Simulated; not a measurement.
Reaction (β-hydride elimination): `CC(C)[O][Zn][F]` → `[F][ZnH]` + `CC(C)=O`

Computed with an electronic-structure code on PBE0-D4/def2-TZVP structures; ΔE is electronic, products minus reactants. CCSD(T)/CBS is the MP2 limit (def2-TZVPP, def2-QZVPP) plus CCSD(T) − MP2 in def2-TZVPP, frozen cores. DFT in def2-TZVPP. Scalar relativity is left out up to krypton. One conformer a species, not always the lowest.

`CC(C)[O][Zn][F]`:

Cartesian coordinates in Å:
```
C 0.477 0.665 1.170
C 0.142 0.662 -0.309
C -1.293 0.237 -0.560
O 1.047 -0.132 -1.039
Zn 1.197 -1.868 -0.761
F 1.446 -3.583 -0.590
H 0.330 -0.336 1.596
H -0.162 1.356 1.727
H 1.518 0.954 1.325
H 0.271 1.683 -0.695
H -2.004 0.910 -0.073
H -1.505 0.223 -1.631
H -1.466 -0.771 -0.160
```

`[F][ZnH]`:

Z-matrix (Å, degrees):
```
Zn
F 1 1.750
H 1 1.507 2 180.0
```

`CC(C)=O`:

```xyz
10

C     1.117   -0.144    0.627
C    -0.381   -0.034    0.514
C    -0.935    0.160   -0.873
O    -1.097   -0.097    1.482
H     1.498   -0.919   -0.044
H     1.580    0.798    0.316
H     1.400   -0.366    1.654
H    -0.714   -0.720   -1.484
H    -2.012    0.311   -0.829
H    -0.456    1.012   -1.363
```

```
          level  ΔE (kJ/mol)
         PBE-D4         73.6
  HF/def2-TZVPP         50.0
CCSD/def2-TZVPP         82.9
  HF/def2-QZVPP         53.5
```

(1) What does CCSD(T)/CBS give? (Estimate.)

Largest T1 diagnostic among the species: 0.018.

## Answers

(1) The program gave: +93.2 kJ/mol. The listed levels differ from it by -19.6, -43.2, -10.3, -39.7 kJ/mol.

The D4 term adds +14.2 kJ/mol with B3LYP and +7.8 kJ/mol with PBE0; it sums over pairs of atoms, weighted by their polarisabilities, and B3LYP, whose exchange is more repulsive, gets the larger term. In def2-TZVPP, CCSD(T) changes the Hartree–Fock value by +34.6 kJ/mol (the triples alone add +1.7 kJ/mol) and MP2 by +43.8 kJ/mol.

B3LYP here is the variant with VWN-RPA as its local correlation; programs differ in this.

CCSD(T)/CBS has its own doubt, a few kJ/mol, so smaller differences from it don't rank the levels.

Wall-clock times of runs on species here (3 to 13 atoms): PBE-D4/def2-TZVPP single point (3 runs), 0.86 to 7.5 s each on 2 threads, plus one NVIDIA H100 GPU for one of the runs; MP2/def2-QZVPP single point, 29 s on 2 threads; PBE0-D4/def2-TZVP relaxation (3 runs), 4.9 to 79 s each on 2 threads, plus one NVIDIA H100 GPU for one of the runs; CCSD(T)/def2-TZVPP single point, 1.9 min on 2 threads. The processor was AMD EPYC 7R13 (where recorded). Some hosts and some GPUs were shared, and the program was a development build.
